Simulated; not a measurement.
# Cs2O: the cost of one run

Method: DFT PBE, scalar-relativistic, plane waves, PAW.

**1. The structure to begin with**

It takes space group P6/mmm (No. 191, hexagonal). Conventional cell: a = 5.091 Å, b = 5.091 Å, c = 5.205 Å, α = 90.00°, β = 90.00°, γ = 120.00°. Cs (site symmetry -6m2) is surrounded by 3 Cs at 2.94 Å and 6 O at 3.93 Å. Around O (site symmetry 6/mmm) lie 12 Cs at 3.93 Å.

Structure file:

```xyz
3
Lattice="5.0914 0.0000 0.0000 -2.5457 4.4093 0.0000 0.0000 0.0000 5.2050" Properties=species:S:1:pos:R:3 pbc="T T T"
Cs    0.0000    2.9395    2.6025
Cs    2.5457    1.4698    2.6025
O     0.0000    0.0000    0.0000
```

Recipe of the guess: species swapped into a database cell of NdGa2 (P6/mmm, No. 191), with O on the Nd sites and Cs on the Ga sites. Its size is a rough estimate.

**2. Probe: one point on a coarse mesh**

input.yaml reads:

```yaml
crystal:
  lattice:
    - [5.09144222, 0.0, 0.0]
    - [-2.54572111, 4.40931831, 0.0]
    - [0.0, 0.0, 5.20500928]
  atoms:
    - { symbol: Cs, position: [0.33333333, 0.66666667, 0.5] }
    - { symbol: Cs, position: [0.66666667, 0.33333333, 0.5] }
    - { symbol: O, position: [0.0, 0.0, 0.0] }
basis:
  ecutwfc: 420
kpoints:
  mp_grid: { grid: [6, 6, 4] }
hamiltonian:
  xc: pbe
scf:
  occupations: { method: gaussian, width: 0.1 }
  lower_state_search: "off"
output:
  forces: true
  stress: true
  eigenvalues: true
```

Run with:

```bash
> dft run input.yaml --threads 1 --pin off --max-ram 2048MiB --backend cpu --events-out ev --progress --plain --runs-dir out
```

**Question.** How long does this run take on 1 thread of Intel Xeon Platinum 8259CL at 2.50GHz (Skylake/Cascade Lake), shared host, and how much memory does it need?

About 3.3 s, with a peak of 0.42 GiB.
